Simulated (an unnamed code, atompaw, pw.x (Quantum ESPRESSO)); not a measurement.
What a changed setting does to a pw.x run (sc Be)

Potential: PAW, atompaw 4.2.0.5, PBEsol; core [He], reference 2s2 2p0; waves: 2s (bound): rc 1.60 bohr; 2s channel at 0.55 Ry: rc 3.00 bohr; 2p (bound, empty): rc 3.00 bohr; 2p channel at 0.3 Ry: rc 3.00 bohr; 3d channel at 0.05 Ry: rc 3.00 bohr; 3d channel at 2.45 Ry: rc 3.00 bohr; local part: troulliermartins scheme with l = 3 at 0 Ry, radius 2.20 bohr; core correction: smooth core density matched at 2.15 bohr; augmentation: gaussian compensation charge, radius 2.60 bohr; PAW radius 3.00 bohr; waves and projectors: custom rrkj gramschmidtortho.

The reference run (k-mesh 15³, cutoffs 40/400 Ry, Fermi–Dirac 0.01 Ry, mixing_beta 0.4, conv_thr 1e-9, no spin) gives 1.02 GPa at 10.052 Å³/atom, where all-electron LAPW gives 0.82 GPa. This run, with its own iteration cap, changes mixing_beta to 1.8, a wrong or extreme entry chosen on purpose.

```
&control
  calculation='scf', prefix='x', pseudo_dir='./', outdir='./tmp', tstress=.true., disk_io='none'
/
&system
  ibrav=0, nat=1, ntyp=1, ecutwfc=40, ecutrho=400, nbnd=8,
  occupations='smearing', smearing='fd', degauss=0.01
/
&electrons
  conv_thr=1e-09, mixing_beta=1.8, electron_maxstep=70
/
ATOMIC_SPECIES
Be 1.0 Be.UPF
CELL_PARAMETERS angstrom
  2.15816259 0.00000000 0.00000000
  0.00000000 2.15816259 0.00000000
  0.00000000 0.00000000 2.15816259
ATOMIC_POSITIONS crystal
Be 0.0000 0.0000 0.0000
K_POINTS automatic
15 15 15 0 0 0
```

```bash
pw.x < Be.scf.in > Be.scf.out
```

**Question.** How does the run end?

**Answer.** It converges in 7 iterations; the free energy moves by +0.0 meV/atom and the pressure by +0.00 GPa. The result is that of the reference run.

```
Message from routine setup:
     using ibrav=0 with symmetry is DISCOURAGED, use correct ibrav instead
     lattice parameter (alat)  =       4.0783  a.u.
     unit-cell volume          =      67.8343 (a.u.)^3
     number of electrons       =         2.00
     number of Kohn-Sham states=            8
     kinetic-energy cutoff     =      40.0000  Ry
     charge density cutoff     =     400.0000  Ry
     scf convergence threshold =      1.0E-09
     Exchange-correlation= SLA PW PSX PSC
     number of k points=   120  Fermi-Dirac smearing, width (Ry)=  0.0100
     iteration #  1     ecut=    40.00 Ry     beta= 1.80
     total energy              =      -6.55723406 Ry
     estimated scf accuracy    <       0.00128809 Ry
     iteration #  2     ecut=    40.00 Ry     beta= 1.80
     total energy              =      -6.55363731 Ry
     estimated scf accuracy    <       0.00146969 Ry
     iteration #  3     ecut=    40.00 Ry     beta= 1.80
     total energy              =      -6.55376690 Ry
     estimated scf accuracy    <       0.00002397 Ry
     iteration #  4     ecut=    40.00 Ry     beta= 1.80
     total energy              =      -6.55378433 Ry
     estimated scf accuracy    <       0.00000331 Ry
     iteration #  5     ecut=    40.00 Ry     beta= 1.80
     total energy              =      -6.55378402 Ry
     estimated scf accuracy    <       0.00000016 Ry
     iteration #  6     ecut=    40.00 Ry     beta= 1.80
     total energy              =      -6.55378425 Ry
     estimated scf accuracy    <          2.2E-09 Ry
     iteration #  7     ecut=    40.00 Ry     beta= 1.80
     the Fermi energy is     5.7872 ev
!    total energy              =      -6.55378425 Ry
     estimated scf accuracy    <          2.2E-10 Ry
     smearing contrib. (-TS)   =      -0.00173605 Ry
     convergence has been achieved in   7 iterations
          total   stress  (Ry/bohr**3)                   (kbar)     P=       10.25
     Message from routine punch:
     Nothing written, as per user request (disk_io='none')
```

The run took about 4.1 s on one core of a shared host (Intel(R) Xeon(R) 6975P-C, 128 threads, 496 GiB, load 6).

Quantum ESPRESSO was version 7.5.
